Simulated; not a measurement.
Kick test of a cell of BaGa2H2

It was reached by relaxing an invented guess, and it needn't be the stable form of this composition.

Method: DFT PBE, scalar-relativistic, plane waves, PAW. Plane waves to 420 eV, a k mesh through Γ of 12×12×6 on the computed 5-atom cell and Gaussian smearing (0.10 eV); no spin polarisation.

The cell below (5 atoms, space group P-3m1 (No. 164)) is relaxed within its symmetry.

```
CELL_PARAMETERS angstrom
4.55250 0.00000 0.00000
-2.27625 3.94258 0.00000
0.00000 0.00000 4.94280
ATOMIC_POSITIONS crystal
Ba 0.00000 0.00000 0.50000
Ga 0.66667 0.33333 0.02988
Ga 0.33333 0.66667 0.97012
H 0.66667 0.33333 0.37402
H 0.33333 0.66667 0.62598
```

For the test a repeat of it with 10 atoms (edges 4.55, 4.55, 9.89 Å) was strained at random (σ = 1.5 % a component), the atoms were moved at random (σ = 0.10 Å), and all was relaxed again on a coarse 6×6×2 mesh (in the run’s order of axes) with 0.20 eV smearing, with no symmetry imposed.

**Question.** What happens?

**Answer.** It returns, within 1 meV/atom of the unmoved cell on that mesh and with the same symmetry when read at 0.1 Å. So it is stable against the distortions that fit this cell and that this random move excites. Modes that don't fit the cell aren't tested.

Wall-clock times, where recorded: PBE single point (10 atoms), 6.6 s; PBE cell relaxation (2 runs, 5 to 10 atoms), 63 s to 3.4 min each. They ran on one thread of Arm Neoverse V2. Each time covers all that its run computed. The hosts were shared with other jobs. The program was a development build.
